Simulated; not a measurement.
The calculation used DFT PBE, scalar-relativistic, plane waves, PAW. All cells share a 420 eV cutoff and Γ-centred k meshes spaced at most about 0.3 Å⁻¹ (2π included). No spin polarisation.

Each guess is relaxed in cell and atoms at zero pressure, on a coarse mesh first where it starts far from rest and then on a converged one. The steps can't lower the symmetry of the start, but it can rise. Energies are static (0 K, no zero-point motion).

Two unrelaxed guesses for AlB3P4:

Guess 1.

Space group P-43m (No. 215). a = 4.917 Å, b = 4.917 Å, c = 4.917 Å, α = 90.00°, β = 90.00°, γ = 90.00°
```json
{"atom": "Al", "site": "1a", "symmetry": "-43m", "x": "0.0000", "y": "0.0000", "z": "0.0000"}
{"atom": "B", "site": "3c", "symmetry": "-42.m", "x": "0.0000", "y": "0.5000", "z": "0.5000"}
{"atom": "P", "site": "4e", "symmetry": ".3m", "x": "0.2500", "y": "0.2500", "z": "0.7500"}
```

Guess 2.

Space group Pmm2 (No. 25). a = 3.477 Å, b = 6.954 Å, c = 4.917 Å, α = 90.00°, β = 90.00°, γ = 90.00°
| atom | site | symmetry | x | y | z |
| --- | --- | --- | --- | --- | --- |
| Al | 1c | mm2 | 0.5000 | 0.0000 | 0.5000 |
| B | 2g | m.. | 0.0000 | 0.7500 | 0.0000 |
| B | 1d | mm2 | 0.5000 | 0.5000 | 0.5000 |
| P | 2h | m.. | 0.5000 | 0.7500 | 0.7500 |
| P | 1b | mm2 | 0.0000 | 0.5000 | 0.2500 |
| P | 1a | mm2 | 0.0000 | 0.0000 | 0.2500 |

**Question.** Which guess leads to the lower structure, and by how much?

**Answer.** Guess 2 ends lower, by 69 meV/atom. Guess 1: P-43m at 14.9 Å³/atom → P-43m at 14.0 Å³/atom; Guess 2: Pmm2 at 14.9 Å³/atom → Pmm2 at 13.8 Å³/atom. Counting P atoms around Al and B (those within 1.25 times the shortest such distance or 1.15 times the sum of covalent radii, 1.27 where that leaves under three), the end of guess 1 and the end of guess 2 both have Al 4, B 4. End of guess 1. Conventional cell: a = 4.816 Å. Around Al lie 4 P at 2.24 Å; around B lie 4 P at 2.04 Å; P has 3 B at 2.04 Å and 1 Al at 2.24 Å. End of guess 2. Conventional cell: a = 3.347 Å, b = 6.814 Å, c = 4.838 Å. Al is surrounded by 4 P at 2.27–2.31 Å; B on a site of symmetry m has 4 P at 2.01–2.04 Å; P on a site of symmetry m has 3 B at 1.97–2.01 Å and 1 Al at 2.31 Å; 3 more sites not described.

Ends held by symmetry can be saddle points. Neither end is the lowest form computed: that has Al and B ordered on zinc blende sites, space group P-4m2 (No. 115) and lies 13 meV/atom below the better end. Some structure types and database cells were kept out of the candidates from the start, so a known form may be missing.
